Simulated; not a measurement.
Theory: DFT PBE, scalar-relativistic, plane waves, PAW. All cells share a 420 eV cutoff and Γ-centred k meshes spaced at most about 0.3 Å⁻¹ (about 0.25 or finer for metals, 2π included). Spin is collinear in cells that carry moments; the others ran without spin or lost their moments.

Each guess is relaxed in cell and atoms at zero pressure, on a coarse mesh first where it starts far from rest and then on a converged one. The steps can't lower the symmetry of the start, but it can rise. Energies are static (0 K, no zero-point motion).

Two unrelaxed guesses for TiB2N3:

Guess 1. (collinear spin from parallel moments)

Space group P4/mmm (No. 123). a = 4.673 Å, b = 4.673 Å, c = 4.667 Å, α = 90.00°, β = 90.00°, γ = 90.00°
```
atom  site  symmetry       x       y       z
  Ti    1d     4/mmm  0.5000  0.5000  0.5000
   B    1c     4/mmm  0.5000  0.5000  0.0000
   B    1a     4/mmm  0.0000  0.0000  0.0000
   N    1b     4/mmm  0.0000  0.0000  0.5000
   N    2f      mmm. 0.5000  0.0000  0.0000
```

Guess 2. (collinear spin from parallel moments)

Space group R-3m:H (No. 166). a = 4.323 Å, b = 4.323 Å, c = 10.538 Å, α = 90.00°, β = 90.00°, γ = 120.00°
```csv
atom,site,symmetry,x,y,z
Ti,3a,-3m,0.0000,0.0000,0.0000
B,6c,3m,0.3333,0.6667,0.2837
N,9d,.2/m,0.3333,0.1667,0.1667
```

**Question.** Which guess leads to the lower structure, and by how much?

**Answer.** Guess 2 ends lower, by 0.56 eV/atom. Guess 1: P4/mmm at 17.0 Å³/atom → P4/mmm at 11.7 Å³/atom; Guess 2: R-3m at 9.5 Å³/atom → R-3m at 11.5 Å³/atom. The shortest distance is 1.56 Å (B–N) in the end of guess 1 and 1.46 Å (B–N) in the end of guess 2. End of guess 1. Conventional cell: a = 3.111 Å, c = 7.249 Å. Around Ti lie 4 N at 2.20 Å; around B on its first site lie 4 N at 1.56 Å; N on a site of symmetry 4/mmm has 4 Ti at 2.20 Å; 2 more sites not described. End of guess 2. Conventional cell: a = 4.887 Å, c = 10.017 Å. Ti has 2 B at 2.04 Å and 6 N at 2.19 Å; B is surrounded by 3 N at 1.46 Å and 1 Ti at 2.04 Å; N has 2 B at 1.46 Å and 2 Ti at 2.19 Å.

Ends held by symmetry can be saddle points. Weakly bound directions are ill-defined at this level, which has no dispersion term (P4/mmm), and this can change margins and order among such cells. The magnetic state reached may not be the lowest. Some candidate types were left out of the draw beforehand, so a known form may be missing.
